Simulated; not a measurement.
Theory: DFT PBE, scalar-relativistic, plane waves, PAW. All cells share a 420 eV cutoff and Γ-centred k meshes spaced at most about 0.3 Å⁻¹ (about 0.25 or finer for metals, 2π included). No spin polarisation.

Temperature and zero-point effects are left out.

Two relaxed structures of Te3Pt2Se:

A.

```cif
data_structure
_symmetry_space_group_name_H-M 'P6/mmm'
_symmetry_Int_Tables_number 191
_cell_length_a 7.0268
_cell_length_b 7.0268
_cell_length_c 3.7342
_cell_angle_alpha 90.000
_cell_angle_beta 90.000
_cell_angle_gamma 120.000
_cell_volume 159.68
loop_
_atom_site_label
_atom_site_type_symbol
_atom_site_symmetry_multiplicity
_atom_site_Wyckoff_symbol
_atom_site_fract_x
_atom_site_fract_y
_atom_site_fract_z
_atom_site_occupancy
Te1 Te 3 g 0.50000 0.00000 0.50000 1
Pt1 Pt 2 c 0.33333 0.66667 0.00000 1
Se1 Se 1 a 0.00000 0.00000 0.00000 1
```

B.

```cif
data_structure
_symmetry_space_group_name_H-M 'P4/mmm'
_symmetry_Int_Tables_number 123
_cell_length_a 3.4661
_cell_length_b 3.4661
_cell_length_c 10.8473
_cell_angle_alpha 90.000
_cell_angle_beta 90.000
_cell_angle_gamma 90.000
_cell_volume 130.32
loop_
_atom_site_label
_atom_site_type_symbol
_atom_site_symmetry_multiplicity
_atom_site_Wyckoff_symbol
_atom_site_fract_x
_atom_site_fract_y
_atom_site_fract_z
_atom_site_occupancy
Te1 Te 2 h 0.50000 0.50000 0.19082 1
Te2 Te 1 d 0.50000 0.50000 0.50000 1
Pt1 Pt 2 g 0.00000 0.00000 0.34446 1
Se1 Se 1 a 0.00000 0.00000 0.00000 1
```

**Question.** Which form is favoured at zero pressure, and by what margin per atom?

**Answer.** B is lower, by 141 meV/atom. A has space group P6/mmm (No. 191), 26.6 Å³/atom and no gap on its mesh; B has space group P4/mmm (No. 123), 21.7 Å³/atom and no gap. Counting Se or Te atoms around Pt (for each partner element, those within 1.25 times its shortest distance or 1.15 times the sum of covalent radii, where it is the nearest in units of that sum or under 1.3), A has Pt 6 and B has Pt 8. The denser one is the lower, and pressure would at first widen the difference. Even the lower one lies +0.24 eV/atom against the reference forms of the elements (uncorrected), so neither is stable at this level. In A, Te has 4 Pt at 2.76 Å, 4 Te at 3.51 Å, 2 Te at 3.73 Å and 4 Se at 3.98 Å; Pt is surrounded by 6 Te at 2.76 Å, 2 Pt at 3.73 Å, 3 Pt at 4.06 Å and 3 Se at 4.06 Å; Se is surrounded by 2 Se at 3.73 Å, 12 Te at 3.98 Å and 6 Pt at 4.06 Å (long against the sum of covalent radii). In B, around Te on a site of symmetry 4mm lie 4 Pt at 2.96 Å, 4 Se at 3.21 Å and 5 Te at 3.35–3.47 Å; around Pt lie 8 Te at 2.96–2.98 Å, 5 Pt at 3.37–3.47 Å and 1 Se at 3.74 Å; around Se lie 8 Te at 3.21 Å, 4 Se at 3.47 Å and 2 Pt at 3.74 Å; 1 more site not described. Both come from invented guesses.

Spin–orbit coupling, which can matter for Pt and Te, is left out. Se stands nearly free of neighbours here, and without spin polarisation the energy of such atoms comes out too high. Cells relaxed within their symmetry can be saddle points.
